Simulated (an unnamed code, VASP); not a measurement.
Two plane-wave programs on CaS

```
Ca S
1.0
    -3.98325    0.00000    0.00000
     0.00000   -3.98325    0.00000
     0.00000    0.00000    5.63317
Ca S
2 2
Direct
  0.00000 0.00000 0.00000
  0.50000 0.50000 0.50000
  0.50000 0.50000 0.00000
  0.00000 0.00000 0.50000
```

The cell comes from a database or a generator and needn't be the stable form of this composition.

Alike in both runs: functional PBEsol; k mesh 8 × 8 × 6; occupations gaussian, width 0.02 eV; no spin polarisation.

The unnamed code relaxed the structure, and its values are those at the end. VASP's run is a single point on that final structure, the one shown.

|  | VASP | unnamed code |
| --- | --- | --- |
| version | VASP 6.6.1 | unnamed code |
| potentials or method | VASP PAW PBE potentials, release 64 (Ca_sv, S) | scalar-relativistic, plane waves, PAW |
| plane-wave cutoff (eV) | 520 | 420 |
| valence electrons in the cell | 32 | 32 |

VASP gave:

* gap on the k mesh at the Fermi level (eV): 2.15
* least direct gap on the mesh (eV): 2.15
* pressure (GPa): 0.2

Question: Estimate the unnamed code's values.

Answer: gap on the k mesh at the Fermi level (eV): 2.16; least direct gap on the mesh (eV): 2.16; pressure (GPa): 0.0.

The unnamed code warned: «stress_scf_threshold_loose».

Caveats: the PAW data sets were made with another functional, which shifts forces and pressure a little (VASP). A k mesh can miss the band edges.

Time and hardware:

- unnamed code: 2.4 s of wall time on 4 threads of an Intel Xeon at 2.7 GHz, started by `dft run input.yaml --threads 4 --pin off --max-ram 8192MiB --backend cpu --events-out ev --progress --plain --runs-dir out`.

Each time is that of a single run on a host shared with other jobs, which can slow it. The unnamed code's time covers its whole relaxation. The unnamed code was a development build. These times show the scale of the cost.
